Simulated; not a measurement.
This Ge₂Sb₂Te structure is the end of a relaxation. The cell was found from a proposed guess, not taken from experiment.

Level of theory: DFT PBE, scalar-relativistic, plane waves, PAW. Cutoff 420 eV, Γ-centred mesh, Gaussian smearing, no spin polarisation.

```
Ge Sb Te
1.0
    -2.10727    6.20987    3.02707
     2.10727   -6.20987    3.02707
     2.10727    6.20987   -3.02707
Ge Sb Te
2 2 1
Direct
  0.33800 0.00725 0.33075
  0.67651 0.00725 0.66925
  0.36884 0.22918 0.13966
  0.08952 0.22918 0.86034
  0.77714 0.27714 0.50000
```

Formation energies are uncorrected and refer to the elements' standard structures at the same level.

Q: Find its symmetry and describe it.

A: Imm2 (No. 44). Conventional cell: a = 4.215 Å, b = 12.420 Å, c = 6.054 Å. Around Ge lie 1 Te at 2.66 Å and 3 Sb at 2.72–2.73 Å; around Sb lie 3 Ge at 2.72–2.73 Å; around Te lie 2 Ge at 2.66 Å.

Q: How far does it lie from the elements in energy?

A: +0.08 eV/atom. It can't be a ground state, since the elements alone are lower.

Q: Is it a metal?

A: Yes, bands cross the Fermi level on the 10×10×10 mesh.

The last run used a 10×10×10 mesh for its 5-atom cell and Gaussian smearing of 0.10 eV. These runs have no spin–orbit coupling, which can matter for Sb and Te. The reference form of Te is held partly by dispersion forces, which this level lacks. A structure relaxed within its symmetry needn't be a true minimum.

Run times: of two of the runs behind this (PBE cell relaxation; inputs of 5 atoms), the shorter took 94 s of wall time and the longer 7 min, on one thread of Intel Xeon Platinum 8488C (Sapphire Rapids). Launch command: `dft run input.yaml --threads 1 --pin off --max-ram 2560MiB --backend cpu --events-out ev --progress --plain --runs-dir out`. The hosts were shared, and the program was a development build.
